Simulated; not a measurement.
The cell is WGe2P4 as a MoSi2N4-type monolayer; cell and atoms were relaxed with r2SCAN. The sheet's in-plane cell has a = 3.530 Å, b = 3.530 Å (γ = 120.0°), and its outermost atoms lie 9.52 Å apart along the normal. W is surrounded by 6 P at 2.46 Å; P is surrounded by 1 Ge at 2.31 Å and 3 W at 2.46 Å; Ge is surrounded by 4 P at 2.30–2.31 Å; P is surrounded by 3 Ge at 2.30 Å.

The questions ask for values computed with an electronic-structure code on this geometry. These are computed values for a non-magnetic cell that may be hypothetical; none is a measurement.

Given (12×12×1 mesh): r2SCAN gives a direct gap of 0.52 eV at K.

(1) How does the gap change from r2SCAN to PBE+SOC (12×12×1)?

(2) How does the gap change from r2SCAN to PBE0 (6×6×1)?

(3) Order these levels by the gap that they give, smallest first.
A. PBE
B. r2SCAN
C. HSE06
D. PBE0

## Answers

(1) The PBE+SOC gap is direct at K: 0.22 eV. Spin-orbit coupling itself accounts for -0.246 eV. The gap differs by -0.30 eV from r2SCAN's.

(2) PBE0 gives a direct gap of 1.29 eV at K. The gap differs by +0.77 eV from r2SCAN's.

(3) A (0.47 eV), B (0.52 eV), C (0.73 eV), D (1.29 eV).

Only the levels marked +SOC include spin-orbit coupling.

The meshes of the hybrids are coarse, so their gaps aren't converged to the digits shown.

For some runs the program warns that the potential is rough where the density is thin, which bears on empty states near the vacuum.

Time and hardware: 7 timed runs behind this (inputs of 7 atoms) took 14 s to 11 min of wall time each (median 67 s), on 4 threads of AMD EPYC 7R43 (Zen 3). Of these: PBE band structure, 14 s; r2SCAN single point, 22 s; PBE relaxation, 56 s; r2SCAN relaxation, 67 s; HSE06 single point, 10 min; PBE0 single point, 11 min. This isn't a like-for-like benchmark. The hosts were shared, so the times are rough. The program was a development build.
